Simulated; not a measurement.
# Cs (hcp type): a single-point run

Wanted: a converged single-point run for Cs (hcp type), and a check of what comes out. The structure is shown as the input types it.

Program: an electronic-structure code. Level of theory: DFT, PBEsol, all-electron LAPW, scalar-relativistic. These are calculated values, not measurements.

2 further runs of the same task are left out: 2 that didn't finish. Runs told in other sessions of the task aren't counted.

## Step 1: The structure to begin with

It takes space group P6_3/mmc (No. 194, hexagonal). Conventional cell: a = 4.342 Å, b = 4.342 Å, c = 7.034 Å, α = 90.00°, β = 90.00°, γ = 120.00°. Cs (site symmetry -6m2) has 12 Cs at 4.32 to 4.34 Å in its first shell of neighbours.

As a file:

```cif
data_structure
_symmetry_space_group_name_H-M 'P 1'
_symmetry_Int_Tables_number 1
_cell_length_a 4.3423
_cell_length_b 4.3423
_cell_length_c 7.0345
_cell_angle_alpha 90.000
_cell_angle_beta 90.000
_cell_angle_gamma 120.000
_cell_volume 114.87
loop_
_atom_site_label
_atom_site_type_symbol
_atom_site_fract_x
_atom_site_fract_y
_atom_site_fract_z
_atom_site_occupancy
Cs1 Cs 0.33333 0.66667 0.25000 1
Cs2 Cs 0.66667 0.33333 0.75000 1
```

## Step 2: Input and run

Input file input.yaml:

```yaml
crystal:
  lattice:
    - [4.3422535914, 0.0, 0.0]
    - [-2.1711267957, 3.7605019198, 0.0]
    - [0.0, 0.0, 7.0344508181]
  atoms:
    - { symbol: Cs, position: [0.3333333333, 0.6666666667, 0.25] }
    - { symbol: Cs, position: [0.6666666667, 0.3333333333, 0.75] }
kpoints:
  mp_grid: { grid: [8, 8, 5] }
scf:
  occupations: { method: fermi_dirac, width: 0.08 }
  max_iter: 50
hamiltonian:
  xc: pbesol
  pseudopotentials: { kind: all_electron, lapw: { basis_error: 0.001 } }
output:
  forces: true
  stress: true
  eigenvalues: true
  populations: true
total_charge: -6
```

Run with:

```
dft run input.yaml --threads 1 --pin off --max-ram 2048MiB --backend cpu --events-out ev --progress --plain --runs-dir out
```

What happens when this is run?

The run converged and reported no error. It gives a pressure of -17 GPa, which is large.

Look at the input: total_charge is -6. The typed charge changes the electron count, so this is no longer the system that was meant.

Run again and compare: delete total_charge (the default then holds).

Timing: of two timed runs behind this (inputs of 2 atoms), the shorter took 4.9 s of wall time and the longer 5.6 s, on one thread of Arm Neoverse V1. The hosts were shared with other jobs. The program was a development build.
